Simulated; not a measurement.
**RbCl in the CsCl-type structure**

Method: PBE, scalar-relativistic; no spin polarisation; PAW, 420 eV, 3×3×6 k-mesh, Gaussian smearing of 0.05 eV. The datasets are the program's generated set soft_2.

```yaml
crystal:
  lattice:
    - [8.00268, 0.00000, 0.00000]
    - [0.00000, 8.00268, 0.00000]
    - [0.00000, 0.00000, 4.00134]
  atoms:
    - { symbol: Rb, position: [0.00000, 0.00000, 0.00000] }
    - { symbol: Cl, position: [0.25000, 0.25000, 0.50000] }
    - { symbol: Rb, position: [0.00000, 0.50000, 0.00000] }
    - { symbol: Cl, position: [0.25000, 0.75000, 0.50000] }
    - { symbol: Rb, position: [0.50000, 0.00000, 0.00000] }
    - { symbol: Cl, position: [0.75000, 0.25000, 0.50000] }
    - { symbol: Rb, position: [0.50000, 0.50000, 0.00000] }
    - { symbol: Cl, position: [0.75000, 0.75000, 0.50000] }
```

The compound is reported in the structure type of the start.

The cell above (space group Pm-3m at a tolerance of 0.05 Å) comes from a relaxation within its symmetry on a finer mesh. All atoms were then moved at random (spread 0.05 Å) and the cell was relaxed without symmetry.

**Question.** What does it relax into?

**Answer.** It returns: the energy ends within 0.1 meV/atom of the undisturbed cell and space group Pm-3m is found again (tolerance 0.05 Å). The test covers only distortions that fit this cell.

```
step (a selection, trial steps included)  E − E(end) (meV/atom)
                                       1                    4.5
                                       2                    1.8
                                       3                    0.0
                                       4                    0.0
```

Wall times with 8 atoms in the input, where recorded: PBE single point, 2.9 s; PBE cell relaxation, 49 s. They ran on 2 threads of Arm Neoverse V2. Launch command: `dft run input.yaml --threads 2 --pin off --max-ram 2662MiB --backend cpu --events-out ev --progress --plain --runs-dir out`. This isn't a like-for-like benchmark. The hosts were shared with other jobs. The program was a development build.
